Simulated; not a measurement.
# All-electron DFT: Co₂Cl

Cell: model Co₂Cl in the fluorite structure, strained and with atoms displaced, one atom being moved towards a neighbour.

PBE, plane waves with cell-specific all-electron datasets, no frozen core, scalar-relativistic, cores by Dirac's equation, point nuclei. k-points 3×3×3 Γ-centred, Fermi–Dirac smearing of 0.15 eV. The mesh is coarse, so the numbers hold for this sampling and aren't converged over the zone. In metals such a mesh can move stress, forces and moments by their own size. Spin-restricted. So it leaves out the moments that atoms of Co often carry. Labels count atoms in the order given.

Lattice in Å, fractional positions:
```yaml
crystal:
  lattice:
    - [-2.62587, 0.08503, 2.60147]
    - [-0.06443, 2.61687, 2.62207]
    - [-2.66233, 2.63273, 0.04858]
  atoms:
    - { symbol: Cl, position: [0.95523, 0.99070, 0.56772] }
    - { symbol: Co, position: [0.21337, 0.23965, 0.80698] }
    - { symbol: Co, position: [0.69364, 0.76732, 0.27523] }
```

Task: What forces and pressure does this calculation give?

Result: 
```tsv
atom	Fx (eV/Å)	Fy (eV/Å)	Fz (eV/Å)
Cl1	0.206	-0.145	0.274
Co2	0.544	-0.058	-0.080
Co3	-0.750	0.203	-0.194
```

Stress xx yy zz yz xz xy in GPa, positive in compression: 9.89 8.74 8.69 -3.65 0.86 1.05.

```json
{"Pressure": "9.11 GPa", "Largest force": "0.800 eV/Å"}
```

# CoCl, all-electron reference calculation

System: generated CoCl in a simple cubic array of dimers (box 2.5 bond lengths wide), strained and with atoms displaced, expanded.

LAPW, all electrons; functional PBE; scalar relativity, no spin–orbit coupling, point nuclei. 2×2×2 (half-step shift) k-points (coarse, not zone-converged), Fermi–Dirac occupations at kT = 0.15 eV. For a metal, stress, forces and moments on so few k-points can be far from the converged ones. The run is spin-unpolarised. With Co in the cell, a run with spin could end lower.

```
Co Cl
1.0
     5.44407    0.00835    0.02922
     0.00835    5.21378   -0.02050
     0.02922   -0.02050    5.33149
Co Cl
1 1
Cartesian
  0.3412 0.6447 5.0881
  1.6276 1.8069 6.3405
```

```json
{"atom": "Co1", "Fx (eV/Å)": "0.626", "Fy (eV/Å)": "0.555", "Fz (eV/Å)": "0.599"}
{"atom": "Cl2", "Fx (eV/Å)": "-0.626", "Fy (eV/Å)": "-0.555", "Fz (eV/Å)": "-0.599"}
```

Stress xx yy zz yz xz xy in GPa, positive in compression: -1.27 -1.09 -1.23 -0.62 -0.70 -0.65.

```json
{
  "All-electron E − TS, for this scheme": "-50472.683 eV",
  "Pressure": "-1.20 GPa",
  "Largest force": "1.029 eV/Å"
}
```

# CoCl, all-electron reference calculation

System: CoCl placed on the sites of a simple cubic array of dimers (box 2.5 bond lengths wide) (a generated, not necessarily known, phase), then sheared and rattled, one atom being moved towards a neighbour.

Method as above, mesh 2×2×2 with shift 0.5, 0.5, 0.5. No spin polarisation. With Co in the cell, a run with spin could end lower.

Lattice vectors (Å):
```
 4.9305  0.0865  0.0621
 0.0865  4.8005 -0.1406
 0.0621 -0.1406  5.0075
```

```tsv
atom	x	y	z (fractional)
Co1	0.0572	0.1779	0.3603
Cl2	0.2480	0.4058	0.5790
```

Forces in eV/Å:
```
Co1  -3.212 -3.592 -3.531
Cl2   3.212  3.592  3.531
```

Stress (GPa; xx, yy, zz, yz, xz, xy; compression positive): 3.59, 4.36, 4.47, 5.37, 4.77, 4.84.

The all-electron E − TS, for this scheme is -50472.262 eV. The pressure is 4.14 GPa and the largest force is 5.974 eV/Å.
